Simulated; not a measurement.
Free-standing sheet of W$_{2}$CO$_{2}$ (a trial structure of the M2XT2 hcp type):

```xyz
5
Lattice="2.8667 0.0000 0.0000 -1.4333 2.4826 0.0000 0.0000 0.0000 34.0000" Properties=species:S:1:pos:R:3 pbc="T T F"
W     0.0000    1.6551   18.3943
W     1.4333    0.8275   15.6057
C     0.0000    0.0000   17.0000
O     0.0000    0.0000   19.6252
O     0.0000    0.0000   14.3748
```

The calculation used an electronic-structure code, DFT PBE+D3(BJ), scalar-relativistic, plane waves, PAW. Plane waves to 420 eV, a k mesh through Γ of 15×15×1 on the computed 5-atom cell and Gaussian smearing (0.10 eV); no spin polarisation. The sheet is isolated along c (Coulomb cut-off).

Without a field its gap is none (metal or semimetal).

Question: An external electric field is applied along +c with the atoms held. How do the gap, the energy and the largest force respond?

Answer:
| field (V/Å) | gap | ΔE (meV/cell) | largest force (eV/Å) |
| --- | --- | --- | --- |
| -0.20 | none (metal or semimetal) | -4.8 | 0.055 |
| +0.10 | none (metal or semimetal) | -1.2 | 0.028 |
| +0.20 | none (metal or semimetal) | -4.8 | 0.055 |
| +0.35 | none (metal or semimetal) | -14.6 | 0.096 |

Spin-orbit coupling is left out, which matters for the bands of heavy elements. Spin polarisation was left out, and a magnetic state may lie lower.

Wall time of the runs with 5 atoms in the input: PBE+D3(BJ) single point (4 runs), 41 to 43 s each; PBE+D3(BJ) cell relaxation, 71 s. They ran on one thread (processor not recorded). This isn't a like-for-like benchmark. The program was a development build.
